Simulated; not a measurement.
input.yaml

```yaml
crystal:
  lattice:
    - [2.8104923619, 0.0, 0.0]
    - [-1.405246181, 2.4339577826, 0.0]
    - [0.0, 0.0, 9.2618297452]
  atoms:
    - { symbol: Pd, position: [0.0, 0.0, 0.0] }
    - { symbol: Pd, position: [0.0, 0.0, 0.5] }
    - { symbol: Pd, position: [0.3333333333, 0.6666666667, 0.25] }
    - { symbol: Pd, position: [0.6666666667, 0.3333333333, 0.75] }
hamiltonian:
  xc: rpbe
  pseudopotentials:
    kind: paw
    paw:
      Pd: "pseudopotentials/Pd.paw"
basis:
  ecutwfc: 420
  fft_grid_basis: typed
kpoints:
  mp_grid: { grid: [14, 14, 4], shift: [0, 0, 0] }
magnetization:
  spin_polarized: false
scf:
  occupations: { method: fermi_dirac, width: 0.1 }
  lower_state_search: "off"
output:
  stress: true
  write_density: true
  write_potential: true
  elf: true
  volumetric_format: npy
```

Output

```
Engine: dft, x86_64-unknown-linux-gnu
Pseudopotentials: kind: paw
Pseudopotential: Pd, paw, valence charge 18, recommended cutoff 420 eV (normal) 
Functional definition: RPBE
  parameter kappa = 0.804
  parameter beta = 0.06672455060314922
  exchange = rpbe_x(kappa = kappa, mu = beta*pi^2/3)
  correlation = pbe_c(beta = beta)
Crystal: 4 atoms, lattice volume = 63.357 Å³
Basis set: ecut = 420 eV, 1267 PW (Γ)
Bands: 44, of which v1, the nominal top of the filled ones, is band 36 counted from 1 (35 counted from 0)
Symmetry: 24 space group operations
Space group: P63/mmc (ITA 194), of the structure as read, at distance tolerance 4.0e-5 Å
k-points: 72 of 784
Non-local potential: Pd, projectors of the file, l = 0: 2, l = 1: 2, l = 2: 2, l = 3: 1
PAW form: soft (Blöchl's): semilocal exchange-correlation on the pseudo side does not see the compensation charge
PAW frozen core: Pd, regenerated for the run's functional, and the local potential with it (the file was generated under x = pbe(κ = 0.804, μ = 0.2195149727645171), c = pbe(β = 0.06672455060314922))
PAW one-centre angular grid: Pd, 590 points (default); XC on 64 Gauss nodes
Initial density: superposition of atomic densities (neutral atoms: chi_scale 0, normalization atom), corrected by the library's trained network
Initial wavefunctions: pseudopotential atomic-orbital guess
Functional: x = rpbe, c = pbe(β = 0.06672455060314922)
SCF iter   1: F=—  HF=-27922.389241 eV  |F-HF|=—  |Δ(HF+E_count)|=         —  Δρ=8.33e-3  dr2=4.02e-2  ethr=1.77e-3  ⟨swp⟩=5.7  Hψ=11758  notcnv=0  defer=41
SCF iter   2: F=—  HF=-27922.383930 eV  |F-HF|=—  |Δ(HF+E_count)|=   5.31e-3  Δρ=3.62e-3  dr2=7.46e-3  ethr=5.59e-5  ⟨swp⟩=1.1  Hψ=3823  notcnv=0  defer=43
SCF iter   3: F=—  HF=-27922.383233 eV  |F-HF|=—  |Δ(HF+E_count)|=   6.97e-4  Δρ=7.45e-4  dr2=3.95e-4  ethr=1.04e-5  ⟨swp⟩=2.3  Hψ=4217  notcnv=0  defer=43
SCF iter   4: F=—  HF=-27922.383239 eV  |F-HF|=—  |Δ(HF+E_count)|=   6.27e-6  Δρ=1.53e-4  dr2=1.38e-5  ethr=5.48e-7  ⟨swp⟩=2.2  Hψ=4256  notcnv=0  defer=43
SCF iter   5: F=—  HF=-27922.383229 eV  |F-HF|=—  |Δ(HF+E_count)|=   9.90e-6  Δρ=3.42e-5  dr2=1.73e-6  ethr=1.92e-8  ⟨swp⟩=2.4  Hψ=4732  notcnv=0  defer=43
SCF iter   6: F=-27922.383229 eV  HF=-27922.383229 eV  |F-HF|=4.37e-11  |Δ(HF+E_count)|=   1.77e-8  Δρ=1.11e-5  dr2=4.39e-8  ethr=1.39e-10  ⟨swp⟩=9.5  Hψ=19999  notcnv=0
SCF 1 converged in 6 iterations: F = -27922.383229 eV  dr2 = 4.39e-8
SCF converged after 6 iterations
Free energy (F): -27922.383229 eV
Harris-Foulkes:  -27922.383229 eV  (|F-HF|=4.37e-11)
Internal energy: -27922.096877 eV  (E = F + TS)
E sigma→0 (E₀):  -27922.240053 eV
Entropy (-TS):   -0.286352 eV (-71.588 meV/atom)
Fermi energy:    18.123025 eV
--- Per-component energies (eV) ---
  E_band       = -651.006072
  E_kinetic    = 2051.148320
  E_local      = -7396.229969  (includes V_loc(G=0)·N_el)
  E_nonlocal   = 866.112889
  E_hartree    = 2993.592537
  E_xc         = -673.585834
  E_vxc        = -843.534561  (∫ρ·V_xc dr)
  E_paw        = -15031.629837  (= ΣΔE_a)
  E_vpaw       = -1315.687990  (= ΣTr[D̂ρ^β])
  E_aug_tail   = 0.000832  (compensation charges beyond the density's cutoff)
  E_ewald      = -10731.070449
  E_core_change = -0.435366  (= ΣΔE_core)
  E_smearing   = -0.286352  (= −TS)
  E_closure    = 0.000000  (closes the sum)
  Σ components = -27922.383229   (vs F -27922.383229, Δ=0.00e0)
--- Stress (GPa, compression-positive) ---
        0.171451      -0.000000       0.000000
       -0.000000       0.171451       0.000000
        0.000000       0.000000      -0.364053
  P = ⅓ Tr σ = -0.0071 GPa (-0.071 kbar)
--- Band table (eV; the first three rows and the last of 72) ---
  k-point 0: bands = ["-65.8085", "-65.7973", "-65.7772", "-65.7660", "-31.6616", "-31.5247", "-31.4908", "-31.4108", "-31.4108", "-31.3943", "-31.3943", "-31.3820", "-31.3820", "-31.3655", "-31.3655", "-31.3515", "11.5207", "13.1102", "13.1172", "13.3388", "15.5199", "15.5275", "15.5427", "15.5427", "15.5636", "15.5708", "15.5708", "15.8205", "15.8205", "15.8890", "15.8890", "16.7404", "16.7404", "17.1523", "17.1523", "17.4627", "17.4627", "17.9782", "17.9782", "19.2130", "24.7658", "31.7629", "31.8821", "34.8603"]
  k-point 1: bands = ["-65.8073", "-65.7996", "-65.7749", "-65.7672", "-31.6501", "-31.5689", "-31.4462", "-31.4092", "-31.4092", "-31.3985", "-31.3985", "-31.3778", "-31.3778", "-31.3670", "-31.3670", "-31.3633", "11.6526", "12.5797", "13.3610", "13.3794", "15.3434", "15.4812", "15.5710", "15.5710", "15.6027", "15.6027", "15.7781", "15.7781", "15.8398", "15.8398", "16.2521", "16.8018", "16.8018", "17.0771", "17.0771", "17.5678", "17.5678", "17.9176", "17.9176", "18.6009", "25.5785", "29.5859", "33.7087", "34.9716"]
  k-point 2: bands = ["-65.8039", "-65.8039", "-65.7706", "-65.7706", "-31.6174", "-31.6174", "-31.4048", "-31.4048", "-31.4048", "-31.4048", "-31.3969", "-31.3969", "-31.3715", "-31.3715", "-31.3715", "-31.3715", "12.0298", "12.0298", "13.4042", "13.4042", "15.3916", "15.3916", "15.6321", "15.6321", "15.6321", "15.6321", "15.7489", "15.7489", "15.7489", "15.7489", "16.9377", "16.9377", "16.9377", "16.9377", "17.3896", "17.3896", "17.7591", "17.7591", "17.7591", "17.7591", "27.3985", "27.3985", "34.7930", "34.7930"]
  k-point 71: bands = ["-65.7671", "-65.7671", "-65.7468", "-65.7468", "-31.6167", "-31.6167", "-31.5975", "-31.5975", "-31.5584", "-31.5584", "-31.5380", "-31.5380", "-31.4527", "-31.4527", "-31.4261", "-31.4261", "14.1320", "14.1320", "14.4914", "14.4914", "14.7155", "14.7155", "14.9811", "14.9811", "15.5888", "15.5888", "15.6263", "15.6263", "16.4780", "16.4780", "17.0165", "17.0165", "17.7885", "17.7885", "17.9922", "17.9922", "23.5108", "23.5108", "24.0543", "24.0543", "25.6342", "25.6342", "27.3853", "27.3853"]
```

Timing: the RPBE equation of state behind this (4 atoms in its input) took 4.9 s of wall time on 2 threads (processor not recorded). The program was a development build.
